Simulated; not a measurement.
Theory: DFT PBE, scalar-relativistic, plane waves, PAW. Settings of the last relaxation (12-atom cell): 420 eV, 6×6×6 k points, Gaussian smearing of 0.02 eV, collinear spin.

The zero of energy is the elements' standard structures at the same level; no fitted shifts are applied.

Q: Suggest a trial structure for a trigonal semiconductor made of Mg, Ni and Se, with a gap near 0.6 eV, a formation energy near −1.00 eV/atom, about 20 Å³ per atom and a net moment near 0.2 μB per atom, in a cell of 12 atoms. Its symmetry should be R-3 (No. 148).

A: Mg5NiSe6, space group R-3 (No. 148). Mg on a site of symmetry 3 has 6 Se at 2.70–2.79 Å, 1 Ni at 3.16 Å and 1 Mg at 3.18 Å; around Mg on a site of symmetry -3 lie 6 Se at 2.77 Å and 2 Mg at 3.18 Å; Ni is surrounded by 6 Se at 2.65 Å and 2 Mg at 3.16 Å; around Se lie 1 Ni at 2.65 Å and 5 Mg at 2.70–2.79 Å; 1 more site not described.

```xyz
12
Lattice="3.3249 1.9196 6.3420 -3.3249 1.9196 6.3420 0.0000 -3.8393 6.3420" Properties=species:S:1:pos:R:3 pbc="T T T"
Mg    0.0000    0.0000   12.6709
Mg    0.0000    0.0000    6.3549
Mg    0.0000    0.0000    0.0000
Mg    0.0000    0.0000    3.1768
Mg    0.0000    0.0000   15.8491
Ni    0.0000    0.0000    9.5129
Se   -2.1568   -0.0076   11.0510
Se    1.0718    1.8717   11.0510
Se    1.0850   -1.8641   11.0510
Se   -1.0718   -1.8717    7.9749
Se    2.1568    0.0076    7.9749
Se   -1.0850    1.8641    7.9749
```

The volume per atom is 20.24 Å³ and the density is 4.47 g/cm³. The formation energy is −1.001 eV/atom and the gap on the 6×6×6 mesh of the 12-atom cell is 0.56 eV. The net moment per atom is 0.17 μB and the moment by site is Ni 1.3 μB.

It was reached by relaxing an invented guess, and it needn't be the stable form of this composition. The answer needn't be unique; the calculation gave this one.

Kohn–Sham gaps at this level usually fall short of measured ones. No Hubbard U is applied to the 3d shell of Ni. The reference form of Se is held partly by dispersion forces, which this level lacks. Another magnetic order may lie lower. A structure relaxed within its symmetry needn't be a true minimum. Site moments count only spheres around the atoms; the net moment includes the space between them.

Wall time of the runs with 12 atoms in the input, where recorded: PBE single point, 18 s; PBE cell relaxation (3 runs), 73 s to 4 min each. They ran on 4 threads of Intel Xeon at 2.7 GHz. Launch command: `dft run input.yaml --threads 4 --pin off --max-ram 8192MiB --backend cpu --events-out ev --progress --plain --runs-dir out`. This isn't a like-for-like benchmark. The hosts were shared, so the times are rough. The program was a development build.
